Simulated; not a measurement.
**Structure optimisation: aluminium, hcp**

Theory: DFT, BLYP, plane waves (420 eV) with PAW, scalar-relativistic. (PAW data from PBE, frozen cores regenerated.)

k-point mesh 13×13×7, Fermi-Dirac smearing 0.1 eV, no spin polarisation. Cell and atoms relax.

Starting structure:

```yaml
crystal:
  lattice:
    - [2.863481482, 0.0, 0.0]
    - [-1.431740741, 2.4798477067, 0.0]
    - [0.0, 0.0, 4.6760652602]
  atoms:
    - { symbol: Al, position: [0.3333333333, 0.6666666667, 0.25] }
    - { symbol: Al, position: [0.6666666667, 0.3333333333, 0.75] }
hamiltonian:
  xc: blyp
  pseudopotentials:
    kind: paw
    paw:
      Al: "pseudopotentials/Al.paw"
basis:
  ecutwfc: 420
  fft_grid_basis: typed
kpoints:
  mp_grid: { grid: [13, 13, 7], shift: [0, 0, 0] }
magnetization:
  spin_polarized: false
scf:
  occupations: { method: fermi_dirac, width: 0.1 }
relax:
  max_steps: 60
  f_tol: 0.01
  cell: {}
```

Problem. What cell does the relaxation end in?

Solution. P6_3/mmc with a = 2.888 Å, c = 4.884 Å (c/a = 1.691); 17.64 Å³ per atom against 16.60 at the start (6.2 %).

Problem. How much energy does the relaxation gain?

Solution. 11.7 meV per atom.

Path of the relaxation (the plane waves are chosen anew near the end, which can shift the energy a little):

```json
{"step": "0", "E − E(final) (meV/atom)": "11.67", "V (Å³/atom)": "16.602", "P (GPa)": "3.70", "max force (eV/Å)": "0.000"}
{"step": "1", "E − E(final) (meV/atom)": "1.19", "V (Å³/atom)": "17.595", "P (GPa)": "0.05", "max force (eV/Å)": "0.000"}
{"step": "2", "E − E(final) (meV/atom)": "1.19", "V (Å³/atom)": "17.610", "P (GPa)": "0.00", "max force (eV/Å)": "0.000"}
{"step": "3", "E − E(final) (meV/atom)": "0.55", "V (Å³/atom)": "17.610", "P (GPa)": "0.05", "max force (eV/Å)": "0.000"}
{"step": "4", "E − E(final) (meV/atom)": "0.55", "V (Å³/atom)": "17.636", "P (GPa)": "-0.03", "max force (eV/Å)": "0.000"}
{"step": "5", "E − E(final) (meV/atom)": "0.54", "V (Å³/atom)": "17.657", "P (GPa)": "-0.10", "max force (eV/Å)": "0.000"}
{"step": "6", "E − E(final) (meV/atom)": "0.52", "V (Å³/atom)": "17.666", "P (GPa)": "-0.13", "max force (eV/Å)": "0.000"}
{"step": "7", "E − E(final) (meV/atom)": "0.48", "V (Å³/atom)": "17.668", "P (GPa)": "-0.14", "max force (eV/Å)": "0.000"}
{"step": "8", "E − E(final) (meV/atom)": "0.24", "V (Å³/atom)": "17.732", "P (GPa)": "-0.32", "max force (eV/Å)": "0.000"}
{"step": "9", "E − E(final) (meV/atom)": "0.06", "V (Å³/atom)": "17.643", "P (GPa)": "0.01", "max force (eV/Å)": "0.000"}
{"step": "10", "E − E(final) (meV/atom)": "0.05", "V (Å³/atom)": "17.644", "P (GPa)": "-0.01", "max force (eV/Å)": "0.000"}
{"step": "11", "E − E(final) (meV/atom)": "0.05", "V (Å³/atom)": "17.637", "P (GPa)": "0.00", "max force (eV/Å)": "0.000"}
{"step": "12", "E − E(final) (meV/atom)": "0.00", "V (Å³/atom)": "17.637", "P (GPa)": "0.00", "max force (eV/Å)": "0.000"}
```

Cost: the BLYP relaxation behind this (2 atoms in its input) took 8 s on 2 threads of Intel Xeon Platinum 8259CL (Skylake/Cascade Lake). The host was shared with other jobs. The program was a development build.
